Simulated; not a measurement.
# GaF (F-43m): further runs

Runs on GaF. Level: PBE. Tasks: single point, relaxation of cell and atoms.

All numbers are computed with an electronic-structure code; they aren't measurements. Logs are shortened: lines on timing, memory, paths and dates and some standing lists are left out, and cuts for length are marked.

### Step 1. The structure

It takes space group F-43m (No. 216, cubic). Conventional cell: a = 5.154 Å, b = 5.154 Å, c = 5.154 Å, α = 90.00°, β = 90.00°, γ = 90.00°. Ga (site symmetry -43m) is surrounded by 4 F at 2.23 Å. F (site symmetry -43m) is surrounded by 4 Ga at 2.23 Å.

The cell was built by a generator and needn't be a form met in nature.

### Step 2. Single point, PBE

The input, input.yaml:

```yaml
crystal:
  lattice:
    - [0.0, 2.57696028, 2.57696028]
    - [2.57696028, 0.0, 2.57696028]
    - [2.57696028, 2.57696028, 0.0]
  atoms:
    - { symbol: Ga, position: [0.25, 0.25, 0.25] }
    - { symbol: F, position: [0.0, 0.0, 0.0] }
hamiltonian:
  xc: pbe
  pseudopotentials: { kind: paw }
kpoints:
  mp_grid: { grid: [9, 9, 9] }
scf:
  occupations: { method: gaussian, width: 0.011 }
output:
  forces: true
  stress: true
  eigenvalues: true
```

Potentials or basis: built-in PAW.

The run is started by

```sh
$ dft run input.yaml --threads 2 --pin off --max-ram 5632MiB --backend cpu --events-out ev --progress --plain --runs-dir out
```

The program printed:

```text
Warning: RAYON_NUM_THREADS=2 ignored (pool sized by the plan → 2); use --threads N
Engine: dft, aarch64-unknown-linux-gnu
Pseudopotentials: kind: paw
Pseudopotential: Ga, paw, valence charge 13, recommended cutoff 420 eV (normal), Ga.paw
Pseudopotential: F, paw, valence charge 7, recommended cutoff 420 eV (normal), F.paw
Functional definition: PBE
  parameter kappa = 0.804
  parameter beta = 0.06672455060314922
  exchange = pbe_x(kappa = kappa, mu = beta*pi^2/3)
  correlation = pbe_c(beta = beta)
Crystal: 2 atoms, lattice volume = 34.226 Å³
Basis set: ecut = 420 eV, 645 PW (Γ), exchange–correlation on 50×50×50 points (8 copies of the dense FFT grid, shifted against one another)
Bands: 14, of which v1, the nominal top of the filled ones, is band 10 counted from 1 (9 counted from 0)
Symmetry: 24 space group operations
Space group: F-43m (ITA 216), of the structure as read, at distance tolerance 3.2e-5 Å
k-points: 35 of 729 (time reversal used)
Non-local potential: Ga, projectors of the file, l = 0: 2, l = 1: 2, l = 2: 3, l = 3: 1
Non-local potential: F, projectors of the file, l = 0: 2, l = 1: 2, l = 2: 1
PAW form: soft (Blöchl's): semilocal exchange-correlation on the pseudo side does not see the compensation charge
PAW one-centre angular grid: Ga, 590 points (default); XC on 64 Gauss nodes
PAW one-centre angular grid: F, 110 points (default); XC on 64 Gauss nodes
Initial density: superposition of atomic densities (neutral atoms: chi_scale 0, normalization atom), corrected by the library's trained network
Initial wavefunctions: pseudopotential atomic-orbital guess
Functional: x = pbe(κ = 0.804, μ = 0.2195149727645171), c = pbe(β = 0.06672455060314922)
SCF iter   1: F=—  HF=-4590.983396 eV  |F-HF|=—  |Δ(HF+E_count)|=         —  Δρ=4.11e-3  dr2=4.43e-3  ethr=1.77e-3  ⟨swp⟩=5.6  Hψ=2514  notcnv=0
preconditioner: auto → none  [insulator: Δε(μ)=1.000 eV  Ē_g=17.700 eV  σ=0.011 eV  W_gap=1.00  n_scr=14 (ndim 8)  ℏωp=28.4 eV  f_vac=0.073  D(μ)=0.00/eV (n_scr^D=0)  ε∞_Penn≈3.6]
SCF iter   2: F=—  HF=-4590.985211 eV  |F-HF|=—  |Δ(HF+E_count)|=   1.82e-3  Δρ=2.78e-3  dr2=1.75e-3  ethr=2.22e-5  ⟨swp⟩=2.4  Hψ=1122  notcnv=0
SCF iter   3: F=—  HF=-4590.985801 eV  |F-HF|=—  |Δ(HF+E_count)|=   5.90e-4  Δρ=1.60e-3  dr2=6.43e-4  ethr=8.73e-6  ⟨swp⟩=2.0  Hψ=980  notcnv=0
SCF iter   4: F=—  HF=-4590.985985 eV  |F-HF|=—  |Δ(HF+E_count)|=   1.83e-4  Δρ=1.51e-4  dr2=7.29e-6  ethr=3.21e-6  ⟨swp⟩=2.0  Hψ=767  notcnv=0
SCF iter   5: F=—  HF=-4590.985983 eV  |F-HF|=—  |Δ(HF+E_count)|=   1.73e-6  Δρ=9.27e-5  dr2=1.64e-6  ethr=3.65e-8  ⟨swp⟩=2.0  Hψ=805  notcnv=0
SCF iter   6: F=—  HF=-4590.985982 eV  |F-HF|=—  |Δ(HF+E_count)|=   9.39e-7  Δρ=4.74e-5  dr2=4.33e-7  ethr=8.18e-9  ⟨swp⟩=2.0  Hψ=665  notcnv=0
SCF iter   7: F=-4590.985982 eV  HF=-4590.985982 eV  |F-HF|=1.44e-9  |Δ(HF+E_count)|=   2.43e-7  Δρ=3.04e-6  dr2=2.05e-9  ethr=5.00e-10  ⟨swp⟩=2.9  Hψ=1947  notcnv=0
SCF 1 converged in 7 iterations: F = -4590.985982 eV  dr2 = 2.05e-9
SCF converged after 7 iterations
Free energy (F): -4590.985982 eV
Harris-Foulkes:  -4590.985982 eV  (|F-HF|=1.44e-9)
Internal energy: -4590.985982 eV  (E = F + TS)
E sigma→0 (E₀):  -4590.985982 eV
Fermi energy:    6.625005 eV
--- Per-component energies (eV) ---
  E_band       = -112.648598
  E_kinetic    = 322.155560
  E_local      = -2646.883627  (includes V_loc(G=0)·N_el)
  E_nonlocal   = 493.922560
  E_hartree    = 1172.312538
  E_xc         = -150.130302
  E_vxc        = -161.200797  (∫ρ·V_xc dr)
  E_paw        = -2182.213427  (= ΣΔE_a)
  E_vpaw       = -465.271865  (= ΣTr[D̂ρ^β])
  E_aug_tail   = 0.002147  (compensation charges beyond the density's cutoff)
  E_ewald      = -1600.151432
  E_smearing   = -0.000000  (= −TS)
  E_closure    = -0.000000  (closes the sum)
  Σ components = -4590.985982   (vs F -4590.985982, Δ=0.00e0)
--- Forces (eV/Å), atoms counted from 1 ---
  atom   1  Ga     0.00000000    -0.00000000     0.00000000
  atom   2  F     -0.00000000     0.00000000    -0.00000000
  max |Σ_I F_I| component: 5.55e-17 eV/Å
--- Stress (GPa, compression-positive) ---
       14.480131      -0.000000      -0.000000
       -0.000000      14.480131       0.000000
        0.000000      -0.000000      14.480131
  P = ⅓ Tr σ = 14.4801 GPa (144.801 kbar)
--- Band table (eV; the first three rows and the last of 35) ---
  k-point 0: bands = ["-18.3397", "-8.3750", "-8.3750", "-8.3750", "-8.2848", "-8.2848", "0.5443", "0.5443", "0.5443", "0.7496", "12.8062", "12.8062", "12.8062", "17.3819"]
  k-point 1: bands = ["-18.3266", "-8.3698", "-8.3698", "-8.3623", "-8.2850", "-8.2850", "-0.2212", "0.5155", "0.5155", "1.6234", "11.8954", "12.8205", "12.8205", "18.0726"]
  k-point 2: bands = ["-18.2933", "-8.3588", "-8.3588", "-8.3266", "-8.2833", "-8.2833", "-0.9383", "0.4443", "0.4443", "2.6526", "10.3099", "12.8197", "12.8197", "17.7007"]
  k-point 34: bands = ["-18.1944", "-8.3276", "-8.3196", "-8.2802", "-8.2757", "-8.2053", "-1.4243", "-0.3992", "-0.1586", "5.9892", "8.2628", "10.1668", "11.3624", "16.0005"]
```

Run time: 0.8 s. Hardware: 2 threads of Arm Neoverse V2, shared host; peak memory 0.29 GiB.

Results:

| Quantity | Value |
| --- | --- |
| Free energy | -4590.9860 eV |
| Pressure | 14.5 GPa |
| Band gap on the k mesh | 1.01 eV, direct |

Levels at points of the mesh, in eV from the valence-band top:
| k point | band 8 | band 9 | band 10 | band 11 | band 12 | band 13 |
| --- | --- | --- | --- | --- | --- | --- |
| (0.00, 0.00, 0.00) | -5.58 | -5.58 | -5.37 | 6.69 | 6.69 | 6.69 |

Caveat: odd divisions of the mesh miss points on the zone boundary, where band edges often lie, so the gap on the mesh can be too wide; the pressure holds a Pulay correction of +0.4 GPa for the finite cutoff.

### Step 3. Relaxation of cell and atoms, PBE

input.yaml, as its differences from that of step 2:

```diff
@@ -14,3 +14,3 @@
 scf:
-  occupations: { method: gaussian, width: 0.011 }
+  occupations: { method: fermi_dirac, width: 0.05 }
 output:
@@ -19 +19,9 @@
   eigenvalues: true
+  write_density: true
+  write_potential: true
+  elf: true
+  volumetric_format: npy
+relax:
+  f_tol: 0.01
+  max_steps: 40
+  cell: { stress_tol: 0.05 }
```

Potentials or basis: built-in PAW.

The run is started by

```sh
$ dft run input.yaml --threads 2 --pin off --max-ram 5632MiB --backend cpu --events-out ev --progress --plain --runs-dir out
```

Wall time 12 s (2 threads of Arm Neoverse V2, shared host); peak memory 0.33 GiB.

It converged, with:

| Quantity | Value |
| --- | --- |
| Free energy | -4591.4026 eV |
| Relaxed volume | 23.05 Å³/atom |
| Relaxed cell | a = 4.024 Å, b = 4.024 Å, c = 4.024 Å, α = 60.00°, β = 60.00°, γ = 60.00° |
| Space group after relaxing (to 0.05 Å) | F-43m (No. 216) |
| Energy gained by relaxing | 208.3 meV/atom |
| Ionic steps | 11 |
| Pressure after relaxing | 0.0 GPa |
| Band gap on the k mesh | 2.42 eV, indirect (least direct gap 2.44 eV) |

The path:
| step | energy change (eV) | largest force (eV/Å) | volume (Å³) |
| --- | --- | --- | --- |
| 1 | 0.0000 | 0.0000 | 34.23 |
| 2 | -0.2879 | 0.0000 | 39.48 |
| 3 | -0.3254 | 0.0000 | 42.39 |
| 4 | -0.3253 | 0.0000 | 42.65 |
| 5 | -0.3925 | 0.0000 | 42.65 |
| 6 | -0.4074 | 0.0000 | 44.50 |
| 7 | -0.4076 | 0.0000 | 45.80 |
| 8 | -0.4072 | 0.0000 | 45.93 |
| 9 | -0.4166 | 0.0000 | 45.93 |
| 10 | -0.4164 | 0.0000 | 46.09 |
| 11 | -0.4166 | 0.0000 | 46.09 |

Final structure:
```yaml
crystal:
  lattice:
    - [0.00000, 2.84573, 2.84573]
    - [2.84573, 0.00000, 2.84573]
    - [2.84573, 2.84573, 0.00000]
  atoms:
    - { symbol: Ga, position: [0.25000, 0.25000, 0.25000] }
    - { symbol: F, position: [0.00000, 0.00000, 0.00000] }
```

Levels at points of the mesh, in eV from the valence-band top:
| k point | band 8 | band 9 | band 10 | band 11 | band 12 | band 13 |
| --- | --- | --- | --- | --- | --- | --- |
| (0.00, 0.00, 0.00) | -3.24 | -3.24 | -3.24 | 6.55 | 6.55 | 6.55 |

Caveat: the volume moved by over 15 %; odd divisions of the mesh miss points on the zone boundary, where band edges often lie, so the gap on the mesh can be too wide; the plane-wave basis is chosen anew once the cell has moved, so the energies of steps on either side of that aren't comparable. A k mesh can miss the band edges.

[end of part 1 of 2]
